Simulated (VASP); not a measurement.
## TiSi: single point with PBE

Sheet: TiSi, a sheet with vacuum.

```xyz
2
Lattice="4.2420 0.0000 0.0000 -2.1210 3.6737 0.0000 0.0000 0.0000 23.8000" Properties=species:S:1:pos:R:3 pbc="T T T"
Ti    0.0000    0.0000    7.0000
Si    0.0000    2.4491    7.0000
```

The cell was built by a generator and needn't be a form met in nature.

| Property | Result |
| --- | --- |
| Program | VASP 6.6.1 |
| Task | single point |
| Functional | PBE |
| Potentials or basis | VASP PAW PBE potentials, release 64 (Ti_sv, Si) |
| Cutoff | 520 eV |
| k mesh | 12 × 12 × 1 |
| Occupations | gaussian, width 0.02 eV |
| Spin | no spin polarisation |
| Dipole correction | yes |
| Further INCAR settings | ALGO = Normal; EDIFF = 1e-06; NBANDS = 15 |

```yaml
Band_gap_on_the_k_mesh: 0.38 eV, indirect (least direct gap 0.69 eV)
```

Levels at points of the mesh, in eV from the valence-band top:
| k point | band 4 | band 5 | band 6 | band 7 | band 8 | band 9 | band 10 | band 11 | band 12 | band 13 |
| --- | --- | --- | --- | --- | --- | --- | --- | --- | --- | --- |
| (0.00, 0.00, 0.00) | -33.24 | -6.94 | -1.06 | -1.06 | -0.46 | 0.50 | 0.85 | 0.85 | 3.91 | 4.31 |
| (0.50, 0.00, 0.00) | -33.25 | -5.87 | -1.92 | -0.70 | 0.00 | 0.69 | 0.73 | 1.06 | 2.42 | 2.51 |

It took 2.1 min on 1 thread of Intel(R) Xeon(R) Platinum 8259CL CPU @ 2.50GHz (Skylake/Cascade Lake), on a shared host, peak memory 0.46 GiB.
